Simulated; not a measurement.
Theory: DFT PBE, scalar-relativistic, plane waves, PAW. All cells share a 420 eV cutoff and Γ-centred k meshes spaced about 0.3 Å⁻¹ or finer (0.25 for metals, 2π included). No spin polarisation in the final relaxations.

All energies are static (0 K, no zero-point motion). All come from trial cells, and lower structures may exist.

Task: Order these relaxed structures of GeBi5O by energy, lowest first, with the energy over the lowest of them.
A.

```
CELL_PARAMETERS angstrom
4.13139 0.00000 0.00000
0.00000 4.13139 0.00000
0.00000 0.00000 22.18011
ATOMIC_POSITIONS crystal
Ge 0.50000 0.00000 0.54824
Ge 0.00000 0.50000 0.45176
Bi 0.50000 0.00000 0.05420
Bi 0.00000 0.50000 0.94580
Bi 0.00000 0.50000 0.76984
Bi 0.50000 0.00000 0.69298
Bi 0.00000 0.50000 0.58528
Bi 0.50000 0.00000 0.41472
Bi 0.50000 0.00000 0.23016
Bi 0.00000 0.50000 0.30702
Bi 0.00000 0.50000 0.15277
Bi 0.50000 0.00000 0.84723
O 0.00000 0.00000 0.00000
O 0.50000 0.50000 0.00000
```

B.

```
CELL_PARAMETERS angstrom
3.42941 0.00000 0.00000
-1.71471 2.96996 0.00000
0.00000 0.00000 19.02288
ATOMIC_POSITIONS crystal
Ge 0.00000 0.00000 0.08494
Bi 0.66667 0.33333 0.88012
Bi 0.33333 0.66667 0.72952
Bi 0.00000 0.00000 0.56651
Bi 0.33333 0.66667 0.25338
Bi 0.66667 0.33333 0.40659
O 0.33333 0.66667 0.04394
```

C.

```
CELL_PARAMETERS angstrom
3.81912 0.00000 0.00000
0.00000 3.81912 0.00000
0.00000 0.00000 26.73956
ATOMIC_POSITIONS crystal
Ge 0.50000 0.00000 0.03642
Ge 0.00000 0.50000 0.96358
Bi 0.50000 0.00000 0.85424
Bi 0.00000 0.50000 0.14576
Bi 0.50000 0.00000 0.21314
Bi 0.00000 0.50000 0.30536
Bi 0.50000 0.00000 0.37873
Bi 0.00000 0.50000 0.46085
Bi 0.00000 0.50000 0.78686
Bi 0.50000 0.00000 0.69464
Bi 0.00000 0.50000 0.62127
Bi 0.50000 0.00000 0.53915
O 0.00000 0.00000 0.00000
O 0.50000 0.50000 0.00000
```

Result: C (0 meV/atom), A (43 meV/atom), B (111 meV/atom). Forms: C P4/nmm; A P4/nmm; B P3m1. Counting Bi or Ge atoms around O (for each partner element, those within 1.25 times its shortest distance or 1.15 times the sum of covalent radii, where it is the nearest in units of that sum or under 1.3): C has O 4; A has O 4; B has O 3.

These runs have no spin–orbit coupling, which can matter for Bi. Cells relaxed within their symmetry can be saddle points. Some candidate types were left out of the draw beforehand, so a known form may be missing.

Cost: 6 of the runs behind this (PBE cell relaxation; inputs of 7 to 14 atoms) took 53 s to 22 min of wall time each (median 4.9 min), on one thread of Arm Neoverse V2. Launch command: `dft run input.yaml --threads 1 --pin off --max-ram 2560MiB --backend cpu --events-out ev --progress --plain --runs-dir out`. The hosts were shared, so the times are rough. The program was a development build.
